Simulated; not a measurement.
A free-standing Janus 2H monolayer of SrFBr at its r2SCAN geometry, run at 2 levels of theory. (Calculated; spin-unpolarised; the phase may be known or hypothetical.)

The r2SCAN input:
```yaml
crystal:
  lattice:
    - [3.9622680323, 0.0, 0.0]
    - [-1.9811340161, 3.4314247726, 0.0]
    - [0.0, 0.0, 30.72111952]
  atoms:
    - { symbol: Sr, position: [0.3333333333, 0.6666666667, 0.3028748708] }
    - { symbol: F, position: [0.6666666667, 0.3333333333, 0.3373752584] }
    - { symbol: Br, position: [0.6666666667, 0.3333333333, 0.2386240924] }
  periodic: [true, true, false]
kpoints:
  mp_grid: { grid: [12, 12, 1] }
  band_path:
    path: [[0.0, 0.0, 0.0], [0.5, 0.0, 0.0], [0.3333333333, 0.3333333333, 0.0]]
    npoints: 1
hamiltonian:
  xc: r2scan
scf:
  occupations: { method: fixed }
  n_extra_bands: 4
output:
  forces: true
  stress: true
  eigenvalues: true
  write_density: true
  write_potential: true
  elf: true
  volumetric_format: npy
```

Main results, then, where recorded, the levels near the gap in eV from the Fermi energy (columns number the bands from 0), one row a point of the path (Γ, M, K):
```
Crystal: 3 atoms, lattice volume = 417.691 Å³
Symmetry: 6 space group operations
Space group: P3m1 (ITA 156)
```
```
Basis set: ecut = 500 eV, 10631 PW (Γ)
k-points: 19 of 144 (time reversal used)
SCF 1 converged in 8 iterations: F = -7163.680231 eV  dr2 = 9.96e-9
Free energy (F): -7163.680231 eV
Fermi energy:    -6.844966 eV
--- Forces (eV/Å), atoms counted from 1 ---
  atom   1  Sr      0.00000      0.00000    -0.00018
  atom   2  F       0.00000      0.00000    -0.00105
  atom   3  Br      0.00000      0.00000      0.00135
--- 2D stress c σ (N/m, compression-positive) ---
       -0.004589       0.000000       0.000000
        0.000000      -0.004589       0.000000
        0.000000       0.000000       0.000000
  P = ½ c Tr σ = -0.0046 N/m
```
```tsv
band_9	band_10	band_11	band_12	band_13	band_14
-0.944	0.000	0.000	4.075	5.515	6.059
-1.775	-0.617	-0.390	4.607	6.466	7.164
-1.412	-1.145	-0.599	4.802	7.039	7.342
```

The r2SCAN gap is direct at Γ: 4.07 eV.

Question: In the first input these blocks are replaced (the band path and keys that only write files left aside):
```yaml
kpoints:
  mp_grid: { grid: [6, 6, 1] }
hamiltonian:
  xc: hse06
```
What comes out?

Answer:
```
Basis set: ecut = 420 eV, 8227 PW (Γ)
k-points: 7 of 36 (time reversal used)
SCF 1 stopped early in 3 iterations: F = -7141.153878 eV  dr2 = 4.05e-4
Exchange kernel: α = 0.2500, screened, ω = 0.2079 Å⁻¹, Wigner–Seitz truncation, v(0) = 1046.7564 eV·Å³, q-mesh 6×6×1
SCF 2 stopped early in 7 iterations: F = -7145.563796 eV  dr2 = 2.01e-6
hybrid outer 1: dexx = +6.942e-3 eV, tail = 1.48e-5 eV
SCF 3 converged in 6 iterations: F = -7145.564101 eV  dr2 = 4.63e-11
hybrid outer 2: dexx = +2.363e-7 eV, tail = 5.11e-9 eV, Δε = 3.16e-3 eV, ΔF = 7.42e-3 eV/Å
SCF 4 converged in 2 iterations: F = -7145.564101 eV  dr2 = 1.81e-11
hybrid outer 3: dexx = +1.137e-10 eV, tail = 5.02e-11 eV, Δε = 5.09e-5 eV, ΔF = 1.76e-4 eV/Å
Free energy (F): -7145.564101 eV
Fermi energy:    -7.314046 eV
--- Forces (eV/Å), atoms counted from 1 ---
  atom   1  Sr      0.00000      0.00000    -0.03700
  atom   2  F       0.00000      0.00000      0.00052
  atom   3  Br      0.00000      0.00000      0.03649
--- 2D stress c σ (N/m, compression-positive) ---
        0.096272       0.000000       0.000000
        0.000000       0.096272       0.000000
        0.000000       0.000000       0.000000
  P = ½ c Tr σ = 0.0963 N/m
```
```tsv
band_9	band_10	band_11	band_12	band_13	band_14
-1.048	0.000	0.000	4.600	5.981	6.554
-1.908	-0.694	-0.421	5.379	7.106	7.694
-1.509	-1.240	-0.673	5.621	7.682	8.027
```
With HSE06 the gap is 4.60 eV and direct, at Γ. The mean stress, +0.1 N/m, is small, and the program warns that its thresholds are loose for a hybrid's stress.

Small level splittings and stresses of the hybrids carry the error of their coarser meshes.

Totals of different functionals can't be compared.

The runs are scalar-relativistic, without spin-orbit coupling.

The meshes of the hybrids are coarse, so their gaps aren't converged to the digits shown.

For some runs the program warns that the potential is rough where the density is thin, which bears on empty states near the vacuum.

Cost: 5 timed runs behind this (inputs of 3 atoms) took 7.4 s to 2.6 min of wall time each (median 24 s), on 4 threads of Arm Neoverse V2. Of these: r2SCAN single point, 15 s; r2SCAN relaxation, 24 s; HSE06 single point, 2.6 min. Launch command: `dft run input.yaml --threads 4 --pin off --max-ram 5529MiB --backend cpu --events-out ev --progress --plain --runs-dir out`. This isn't a like-for-like benchmark. The hosts were shared with other jobs. The program was a development build.
